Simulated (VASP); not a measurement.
# Si (Fm-3m) in VASP: further runs

The runs below take Si through relaxation of cell and atoms, with PBE.

Program: VASP 6.6.1. These are calculated values, not measurements. Logs are shortened: lines on timing, memory, paths and dates and some standing lists are left out, and cuts for length are marked.

## 1. The crystal as given

Symmetry: Fm-3m, No. 225, cubic system. Conventional cell: a = 3.822 Å, b = 3.822 Å, c = 3.822 Å, α = 90.00°, β = 90.00°, γ = 90.00°. Si (site symmetry m-3m) has 12 Si at 2.70 Å as nearest neighbours.

The cell was built by a generator and needn't be a form met in nature.

## 2. Relaxation of cell and atoms, PBE

INCAR

```
PREC = Accurate
ENCUT = 600
EDIFF = 1E-6
ISMEAR = 1
SIGMA = 0.1
LREAL = False
LASPH = True
NELM = 80
ALGO = Normal
ISIF = 3
LWAVE = False
LCHARG = False
GGA = PE
IBRION = 2
NSW = 90
EDIFFG = -0.01
```

KPOINTS

```
regular mesh
0
Gamma
  16 16 16
```

POSCAR

```
Si
1.0
    0.0000000000      1.9108305400      1.9108305400
    1.9108305400      0.0000000000      1.9108305400
    1.9108305400      1.9108305400      0.0000000000
Si
1
Direct
    0.0000000000      0.0000000000      0.0000000000
```

Potentials or basis: VASP PAW PBE potentials, release 64 (Si).

Started as:

```bash
$ cat potpaw_PBE.64/Si/POTCAR > POTCAR
$ mpirun -np 1 vasp_std > vasp.out
```

OUTCAR:

```text
PREC = Accurate
   ENCUT = 600
   EDIFF = 1E-6
   ISMEAR = 1
   LREAL = False
   LASPH = True
   NELM = 80
   ISIF = 3
   GGA = PE
   IBRION = 2
   NSW = 90
   EDIFFG = -0.01

 ion  position               nearest neighbor table
   1  0.000  0.000  0.000-

  LATTYP: Found a face centered cubic cell.
 ALAT       =     3.8216610800

  Lattice vectors:

 A1 = (   0.0000000000,   1.9108305400,   1.9108305400)
 A2 = (   1.9108305400,   0.0000000000,   1.9108305400)
 A3 = (   1.9108305400,   1.9108305400,   0.0000000000)

Analysis of symmetry for initial positions (statically):
=====================================================================
 Subroutine PRICEL returns:
 Original cell was already a primitive cell.

 Routine SETGRP: Setting up the symmetry group for a
 face centered cubic supercell.

 Subroutine GETGRP returns: Found 48 space group operations
 (whereof 48 operations were pure point group operations)
 out of a pool of 48 trial point group operations.

The static configuration has the point symmetry O_h .

Analysis of symmetry for dynamics (positions and initial velocities):
=====================================================================
 Subroutine PRICEL returns:
 Original cell was already a primitive cell.

 Routine SETGRP: Setting up the symmetry group for a
 face centered cubic supercell.

 Subroutine GETGRP returns: Found 48 space group operations
 (whereof 48 operations were pure point group operations)
 out of a pool of 48 trial point group operations.

The dynamic configuration has the point symmetry O_h .

 Subroutine INISYM returns: Found 48 space group operations
 (whereof 48 operations are pure point group operations),
 and found     1 'primitive' translations

----------------------------------------------------------------------------------------

                                     Primitive cell

  volume of cell :      13.9539

  direct lattice vectors                    reciprocal lattice vectors
     0.000000000  1.910830540  1.910830540    -0.261666322  0.261666322  0.261666322
     1.910830540  0.000000000  1.910830540     0.261666322 -0.261666322  0.261666322
     1.910830540  1.910830540  0.000000000     0.261666322  0.261666322 -0.261666322

  length of vectors
     2.702322465  2.702322465  2.702322465     0.453219365  0.453219365  0.453219365

  position of ions in fractional coordinates (direct lattice)
     0.000000000  0.000000000  0.000000000

  ion indices of the primitive-cell ions
   primitive index   ion index
                 1           1

----------------------------------------------------------------------------------------

 KPOINTS: regular mesh

Automatic generation of k-mesh.
 Grid dimensions read from file:
 generate k-points for:   16   16   16

 Generating k-lattice:

  Cartesian coordinates                     Fractional coordinates (reciprocal lattice)
    -0.016354145  0.016354145  0.016354145     0.062500000  0.000000000  0.000000000
     0.016354145 -0.016354145  0.016354145     0.000000000  0.062500000  0.000000000
     0.016354145  0.016354145 -0.016354145     0.000000000  0.000000000  0.062500000

  Length of vectors
     0.028326210  0.028326210  0.028326210

  Shift w.r.t. Gamma in fractional coordinates (k-lattice)
     0.000000000  0.000000000  0.000000000

 Subroutine IBZKPT returns following result:
 ===========================================

 Found    145 irreducible k-points:

 Following reciprocal coordinates:
            Coordinates               Weight
  0.000000  0.000000  0.000000      1.000000
  0.062500  0.000000  0.000000      8.000000
  0.125000  0.000000  0.000000      8.000000
  0.187500  0.000000  0.000000      8.000000
  0.250000  0.000000  0.000000      8.000000
  0.312500  0.000000  0.000000      8.000000
[... 16 lines left out ...]
 -0.125000  0.062500  0.000000     24.000000
 -0.062500  0.062500  0.000000     12.000000
 [... further k-points ...]
   k-points           NKPTS =    145   k-points in BZ     NKDIM =    145   number of bands    NBANDS=      6
   number of dos      NEDOS =    301   number of ions     NIONS =      1
   total plane-waves  NPLWV =  13824
   dimension x,y,z NGX =    24 NGY =   24 NGZ =   24
   dimension x,y,z NGXF=    48 NGYF=   48 NGZF=   48
   ions per type =               1
   NGX,Y,Z   is equivalent  to a cutoff of  14.76, 14.76, 14.76 a.u.
   NGXF,Y,Z  is equivalent  to a cutoff of  29.53, 29.53, 29.53 a.u.
 SYSTEM =  unknown system
   PREC   = accura    normal or accurate (medium, high low for compatibility)
   ISTART =      0    job   : 0-new  1-cont  2-samecut
   ICHARG =      2    charge: 1-file 2-atom 10-const
   ISPIN  =      1    spin polarized calculation?
   LNONCOLLINEAR =      F non collinear calculations
   LSORBIT =      F    spin-orbit coupling
   LASPH  =      T    aspherical Exc in radial PAW
   ENCUT  =  600.0 eV  44.10 Ry    6.64 a.u.   5.40  5.40  5.40*2*pi/ulx,y,z
   NELM   =     80;   NELMIN=  2; NELMDL= -5     # of ELM steps
   EDIFF  = 0.1E-05   stopping-criterion for ELM
   LREAL  =      F    real-space projection
   EDIFFG = -.1E-01   stopping-criterion for IOM
   NSW    =     90    number of steps for IOM
   IBRION =      2    ionic relax: 0-MD 1-quasi-New 2-CG
   NFREE  =      1    steps in history (QN), initial steepest desc. (CG)
   ISIF   =      3    stress and relaxation
   ISYM   =      2    0-nonsym 1-usesym 2-fastsym
   POTIM  = 0.5000    time-step for ionic-motion
   TEBEG  =    0.0;   TEEND  =   0.0 temperature during run
   PSTRESS=    0.0 pullay stress
   NELECT =       4.0000    total number of electrons
   NUPDOWN=      -1.0000    fix difference up-down
   EMIN   =  10.00;   EMAX   =-10.00  energy-range for DOS
   EFERMI =   0.00;   METHOD = LEGACY
   ISMEAR =     1;   SIGMA  =   0.10  broadening in eV -4-tet -1-fermi 0-gaus
   EFERMI_NEDOS =   21; number of points for ismear=-14 and -15
   IALGO  =     38    algorithm
   IMIX   =      4    mixing-type and parameters
     AMIX     =   0.40;   BMIX     =  1.00
     AMIX_MAG =   1.60;   BMIX_MAG =  1.00
  volume/ion in A,a.u.               =      13.95        94.17
  Fermi-wavevector in a.u.,A,eV,Ry     =   1.079434  2.039834 15.853198  1.165177
  Thomas-Fermi vector in A             =   2.215399
   LORBIT       =      0    0 simple, 1 ext, 2 COOP (PROOUT), +10 PAW based schemes
   GGA     = PE    functional components
   LHFCALC =     F    Hartree Fock is set to
   AEXX    =    0.0000 exact exchange contribution
   IVDW    =     0    specifies the selected vdW correction
   LEPSILON=     F    determine dielectric tensor
   LRPA    =     F    only Hartree local field effects (RPA)
 conjugate gradient relaxation of ions
 non-spin polarized calculation
 Methfessel and Paxton  Order N= 1 SIGMA  =   0.10
  energy-cutoff  :      600.00
  volume of cell :       13.95
 maximum number of plane-waves:       483
 NGX is ok and might be reduce to    24
   NGX = 11   NGY = 11   NGZ = 11

--------------------------------------- Ionic step        1  -------------------------------------------

 number of electron       4.0000000 magnetization

 Free energy of the ion-electron system (eV)
  ---------------------------------------------------
  ext. energy  EPLUGINS =         0.00000000
  ---------------------------------------------------
  free energy    TOTEN  =        -4.87986851 eV

  energy without entropy =       -4.88017838  energy(sigma->0) =       -4.87997180

------------------------ aborting loop because EDIFF is reached ----------------------------------------

  FORCE on cell =-STRESS in cart. coord.  units (eV):
  Direction    XX          YY          ZZ          XY          YZ          ZX
  --------------------------------------------------------------------------------------
  -------------------------------------------------------------------------------------
  Total        0.2691432      0.2691432      0.2691432      0.0000000      0.0000000      0.0000000
  in kB       30.9027746     30.9027746     30.9027746      0.0000000      0.0000000      0.0000000
  external PRESSURE =      30.9027746 kB  Pullay stress =       0.0000000 kB
[... 55 lines left out ...]
  energy  without entropy=       -4.8837241748  energy(sigma->0) =       -4.88382679

--------------------------------------- Ionic step        3  -------------------------------------------

 number of electron       4.0000000 magnetization

 Free energy of the ion-electron system (eV)
  ---------------------------------------------------
  ext. energy  EPLUGINS =         0.00000000
  ---------------------------------------------------
  free energy    TOTEN  =        -4.88407010 eV

  energy without entropy =       -4.88405314  energy(sigma->0) =       -4.88406445

 E-fermi :  10.2629     XC(G=0): -11.2139

 val. band max:       10.2045327507   @ k =  -0.2500   0.4375   0.1875
 cond. band min:      10.2637946002   @ k =  -0.2500   0.1250   0.0000
 fundamental gap:      0.0592618495
 Fermi energy:        10.2628740834

 k-point     1 :       0.0000    0.0000    0.0000
  band No.  band energies     occupation
      1      -4.2661      2.00000
      2      21.4241      0.00000
      3      21.4241      0.00000
      4      21.4241      0.00000
      5      22.1765      0.00000
      6      22.1765      0.00000

 k-point     2 :       0.0625    0.0000    0.0000
  band No.  band energies     occupation
      1      -4.1520      2.00000
      2      19.4263      0.00000
      3      20.7953      0.00000
      4      20.7953      0.00000
      5      22.9462      0.00000
      6      22.9462      0.00000
[... 190 lines left out ...]
 k-point    24 :      -0.0625    0.0625    0.0000
  band No.  band energies     occupation
      1      -3.9619      2.00000
      2      18.4859      0.00000
      3      18.7225      0.00000
      4      21.4990      0.00000
      5      22.4708      0.00000
      6      23.5918      0.00000

 [... further k-points ...]
[... 5 lines left out ...]
  --------------------------------------------------------------------------------------
  -------------------------------------------------------------------------------------
  Total        0.0002095      0.0002095      0.0002095      0.0000000      0.0000000     -0.0000000
  in kB        0.0233006      0.0233006      0.0233006      0.0000000      0.0000000     -0.0000000
  external PRESSURE =       0.0233006 kB  Pullay stress =       0.0000000 kB
[... 16 lines left out ...]
  FREE ENERGIE OF THE ION-ELECTRON SYSTEM (eV)
  ---------------------------------------------------
  free  energy   TOTEN  =        -4.8840701019 eV

  energy  without entropy=       -4.8840531430  energy(sigma->0) =       -4.88406445

 reached required accuracy - stopping structural energy minimisation
```

It took 13 s on 1 thread of Intel Xeon Platinum 8488C (Sapphire Rapids), shared host; peak memory 0.14 GiB.

What came out:

| Quantity | Value |
| --- | --- |
| Free energy | -4.8841 eV |
| Relaxed volume | 14.40 Å³/atom |
| Relaxed cell | a = 2.731 Å, b = 2.731 Å, c = 2.731 Å, α = 60.00°, β = 60.00°, γ = 60.00° |
| Space group after relaxing (to 0.05 Å) | Fm-3m (No. 225) |
| Energy gained by relaxing | 4.2 meV/atom |
| Ionic steps | 3 |
| Pressure after relaxing | 0.0 GPa |
| Band gap on the k mesh | none (metal or under the smearing width) |

The path:
| step | energy change (eV) | largest force (eV/Å) | pressure (GPa) | volume (Å³) |
| --- | --- | --- | --- | --- |
| 1 | 0.0000 | 0.0000 | 3.09 | 13.95 |
| 2 | -0.0040 | 0.0000 | -0.61 | 14.50 |
| 3 | -0.0042 | 0.0000 | 0.00 | 14.40 |

Final structure:
```
Si
1.0
     0.00000    1.93115    1.93115
     1.93115    0.00000    1.93115
     1.93115    1.93115    0.00000
Si
1
Direct
  0.00000 0.00000 0.00000
```

Levels at points of the mesh, in eV from the Fermi level:
```tsv
k point	band 1	band 2	band 3	band 4	band 5	band 6
(0.00, 0.00, 0.00)	-14.53	11.16	11.16	11.16	11.91	11.91
(0.50, 0.00, 0.00)	-7.66	-7.01	8.57	8.57	10.83	10.83
(0.50, 0.50, 0.00)	-5.41	-4.55	3.17	3.17	4.36	6.80
```

## 3. Relaxation of cell and atoms, PBE

This run uses another cell than the first one, of 14.40 Å³/atom, 1.032 times its volume.

Changes to INCAR since step 2:

```diff
@@ -2,3 +2,3 @@
 ENCUT = 600
-EDIFF = 1E-6
+EDIFF = 1E-7
 ISMEAR = 1
@@ -15,2 +15,2 @@
 NSW = 90
-EDIFFG = -0.01
+EDIFFG = -0.005
```

KPOINTS is that of step 2.

POSCAR

```
Si                                      
1.0
    0.0000000000      1.9311516670      1.9311516670
    1.9311516670      0.0000000000      1.9311516670
    1.9311516670      1.9311516670      0.0000000000
  Si            
     1
Direct
     0.0000000000000000    0.0000000000000000    0.0000000000000000
```

Potentials or basis: VASP PAW PBE potentials, release 64 (Si).

Started as:

```bash
$ cat potpaw_PBE.64/Si/POTCAR > POTCAR
$ mpirun -np 1 vasp_std > vasp.out
```

It took 9.6 s on 1 thread of Intel Xeon Platinum 8488C (Sapphire Rapids), shared host; peak memory 0.13 GiB.

It converged, with:

| Quantity | Value |
| --- | --- |
| Free energy | -4.8841 eV |
| Pressure after relaxing | 0.0 GPa |
| Band gap on the k mesh | none (metal or under the smearing width) |

Final structure:
```
Si
1.0
     0.00000    1.93115    1.93115
     1.93115    0.00000    1.93115
     1.93115    1.93115    0.00000
Si
1
Direct
  0.00000 0.00000 0.00000
```

Levels at points of the mesh, in eV from the Fermi level:
```tsv
k point	band 1	band 2	band 3	band 4	band 5	band 6
(0.00, 0.00, 0.00)	-14.53	11.16	11.16	11.16	11.91	11.91
(0.50, 0.00, 0.00)	-7.66	-7.01	8.57	8.57	10.83	10.83
(0.50, 0.50, 0.00)	-5.41	-4.55	3.17	3.17	4.36	6.80
```

Caveat: the relaxation stopped at its first step, so nothing moved.
